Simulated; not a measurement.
A relaxed cell of Zr2TiC3 is given with its symmetry left out. The cell was found from a structure generator's guess, not taken from experiment.

Computed with DFT PBE, scalar-relativistic, plane waves, PAW. Cutoff 420 eV, Γ-centred mesh, Gaussian smearing, no spin polarisation.

```
Zr Ti C
1.0
    -1.63086    1.63086    6.87581
     1.63086   -1.63086    6.87581
     1.63086    1.63086   -6.87581
Zr Ti C
2 1 3
Cartesian
  0.0000 0.0000 11.5037
  0.0000 0.0000 2.2479
  0.0000 0.0000 6.8758
  0.0000 0.0000 9.0931
  0.0000 0.0000 4.6585
  0.0000 0.0000 0.0000
```

The zero of energy is the elements' standard structures at the same level; no fitted shifts are applied.

Question: What space group does it have?

Answer: I4/mmm (No. 139), with Zr and Ti ordered on rock salt sites. Conventional cell: a = 3.262 Å, c = 13.752 Å. Zr has 6 C at 2.25–2.41 Å and 4 Ti at 3.22 Å; Ti has 6 C at 2.22–2.31 Å and 8 Zr at 3.22 Å; around C on a site of symmetry 4mm lie 1 Ti at 2.22 Å and 5 Zr at 2.31–2.41 Å; C on a site of symmetry 4/mmm is surrounded by 2 Zr at 2.25 Å and 4 Ti at 2.31 Å.

Question: What is its formation energy per atom?

Answer: −0.78 eV/atom. Whether it is stable depends on the other phases of the system, which aren't compared here.

Question: Is it a metal?

Answer: Yes, bands cross the Fermi level on the 16×16×16 mesh.

The last run used a 16×16×16 mesh for its 6-atom cell and Gaussian smearing of 0.10 eV. The reference form of C is held partly by dispersion forces, which this level lacks. A later test with randomly moved atoms came back to the same energy, though modes that don't fit the test's cell weren't probed.

Wall times with 6 atoms in the input, where recorded: PBE single point (2 runs), 1.4 to 6.2 s each; PBE cell relaxation, 25 s. They ran on 4 threads of Arm Neoverse V2. Launch command: `dft run input.yaml --threads 4 --pin off --max-ram 8192MiB --backend cpu --events-out ev --progress --plain --runs-dir out`. The times give a sense of scale, and aren't a controlled comparison. The hosts were shared, so the times are rough. The program was a development build.
